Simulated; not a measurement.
**Structures of Sn3Mo: which is lowest?**

Plane-wave DFT with scalar-relativistic PAW potentials, cutoff 420 eV, Γ-centred meshes chosen by cell and gap, Gaussian smearing with energies taken to zero width. Every cell was relaxed (cell and atoms) in a run of its own, within the symmetry of its start. Functional: PBE.

Relaxed structures (starts from databases or built by putting these elements on another compound's sites):
A. Pm-3m, 4 atoms in the computed cell, a = 5.264 Å; sites (symmetry × multiplicity) Sn 4/mm.m × 3, Mo m-3m × 1; start: built
B. Fm-3m, 4 atoms in the computed cell, a = 7.116 Å; sites (symmetry × multiplicity) Sn -43m × 8 + m-3m × 4, Mo m-3m × 4; start: built
C. P6_3/mmc, 8 atoms in the computed cell, a = 6.223 Å, c = 5.320 Å; sites (symmetry × multiplicity) Sn mm2 × 6, Mo -6m2 × 2; start: built

**Question.** Rank them by energy. Could pressure change the order?

**Answer.**
| structure | group | E − E(lowest) (meV/atom) | V (Å³/atom) | gap on mesh (eV) |
| --- | --- | --- | --- | --- |
| A | Pm-3m | 0.0 | 36.47 | 0.28 |
| C | P6_3/mmc | 285 | 22.30 | 0.00 |
| B | Fm-3m | 362 | 22.52 | 0.00 |

A is lowest, 285 meV/atom under C. C is denser by 14.16 Å³/atom, so pressure favours it: ΔE/ΔV, with ΔE in eV and 1 eV/Å³ = 160.2 GPa, gives about 3.2 GPa for equal enthalpy if both cells were rigid, a rough figure since the two compress differently. Other structures may lie lower than all of these, and vibrations aren't counted.

Timing: 3 timed runs behind this (PBE cell relaxation; inputs of 4 to 8 atoms) needed 39 s to 2 min of wall time each, on one thread of Arm Neoverse V2. Launch command: `dft run input.yaml --threads 1 --pin off --max-ram 2560MiB --backend cpu --events-out ev --progress --plain --runs-dir out`. The hosts were shared, and the program was a development build.
